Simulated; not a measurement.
Input and command of a plane-wave DFT calculation:

```yaml
crystal:
  lattice:
    - [1.878929, 5.320422, -3.708842]
    - [-1.938578, -5.295646, -3.70197]
    - [-5.621785, 1.732072, 3.657719]
  atoms:
    - { symbol: Zn, position: [0.3705877019, 0.4705199872, 0.3093636041] }
    - { symbol: Zn, position: [0.1844393138, 0.0857635335, 0.7007342459] }
    - { symbol: Zn, position: [0.7321599227, 0.2217153833, 0.498914211] }
    - { symbol: Zn, position: [0.9607148541, 0.6650872569, 0.0889032865] }
    - { symbol: Zn, position: [0.522797821, 0.8272349732, 0.8957241259] }
    - { symbol: Zn, position: [0.0662624999, 0.3761257383, 0.8988516585] }
    - { symbol: Zn, position: [0.8378442317, 0.9330419814, 0.3089796505] }
    - { symbol: Zn, position: [0.427296626, 0.1273134023, 0.0882708352] }
    - { symbol: Zn, position: [0.613988538, 0.5122399409, 0.6969960325] }
    - { symbol: Zn, position: [0.2757466321, 0.7707090571, 0.5020618927] }
    - { symbol: Zn, position: [0.5191333776, 0.5013050816, 0.0213642335] }
    - { symbol: Zn, position: [0.2796626982, 0.0967516228, 0.3768908784] }
    - { symbol: Zn, position: [0.8991634739, 0.2991220681, 0.1991019287] }
    - { symbol: Zn, position: [0.0450178035, 0.6891979943, 0.7365746312] }
    - { symbol: Zn, position: [0.7537308463, 0.9087953649, 0.6615416425] }
    - { symbol: Ni, position: [0.1772451908, 0.399923528, 0.5768534277] }
    - { symbol: Ni, position: [0.6210428859, 0.1979374177, 0.8205821259] }
    - { symbol: Ni, position: [0.3991171055, 0.7988453177, 0.1988278816] }
basis:
  ecutwfc: 420
kpoints:
  mp_grid: { grid: [6, 6, 6] }
hamiltonian:
  xc: pbesol
scf:
  occupations: { method: gaussian, width: 0.1 }
  n_extra_bands: 9
output:
  forces: true
  stress: true
  eigenvalues: true
  populations: true
  dos:
    method: { smearing: { sigma: 0.1, scheme: gaussian } }
    projected: true
    de: 0.02
  write_density: true
  write_potential: true
  elf: true
  volumetric_format: npy
```

```bash
dft run input.yaml --threads 4 --pin off --max-ram 9216MiB --backend cpu --events-out ev --progress --plain --runs-dir out
```

Processor: Arm Neoverse V1, 4 threads, on a host shared with other jobs.

**Question.** How long does it run, and how much memory does it take?

**Answer.** About 4.3 min on 4 threads of Arm Neoverse V1, with other jobs on the host, peak memory 2.7 GiB. It solves 126 bands at 112 k points (the mesh reduced by the symmetry that the task leaves, which can be less than the crystal's) with about 4833 plane waves, in 9 SCF iterations.
